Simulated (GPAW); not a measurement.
Crystal: ZrB.

```xyz
2
Lattice="3.3063 0.0000 0.0000 0.0000 3.3548 0.0000 0.0000 0.0000 2.9433" Properties=species:S:1:pos:R:3 pbc="T T T"
Zr    0.0000    1.6774    0.4210
B     1.6531    0.0000    2.2619
```

The cell was built by a generator and needn't be a form met in nature.

Base run:

| Property | Result |
| --- | --- |
| Program | GPAW 26.7.0 |
| Functional | RPBE |
| Potentials or basis | the program's PAW data sets (release 1.2.1) made for this functional |
| Cutoff | 800 eV |
| Basis | pw |
| k mesh | 7 × 7 × 8 |
| Occupations | fermi-dirac, width 0.05 eV |
| Spin | no spin polarisation |

Its results: pressure -14.2 GPa; largest force 0.216 eV/Å.

After a change of settings the same cell gave: pressure -22.6 GPa; largest force 0.103 eV/Å. Which change was it?
A. functional from RPBE to PW91; potentials or basis from the program's PAW data sets (release 1.2.1) made for this functional to PAW data sets generated in the run's folder for this functional
B. functional from RPBE to AM05; potentials or basis from the program's PAW data sets (release 1.2.1) made for this functional to PAW data sets generated in the run's folder for this functional
C. functional from RPBE to LDA
D. functional from RPBE to SCAN; potentials or basis from the program's PAW data sets (release 1.2.1) made for this functional to GPAW PAW data sets (gpaw-data 1.2.1)

C.

LDA binds more tightly than RPBE, so the same cell stands under less pressure.

Runs at the PBE level aren't shown here.

Time and hardware: 8 timed runs behind this (inputs of 2 atoms) took 73 s to 4 min of wall time each (median 77 s), on one thread of Arm Neoverse V1. Among them: LDA band structure, 75 s; RPBE band structure, 77 s; PW91 band structure, 78 s; AM05 band structure, 80 s; SCAN band structure, 4 min. The times give a sense of scale, and aren't a controlled comparison. The hosts were shared with other jobs.
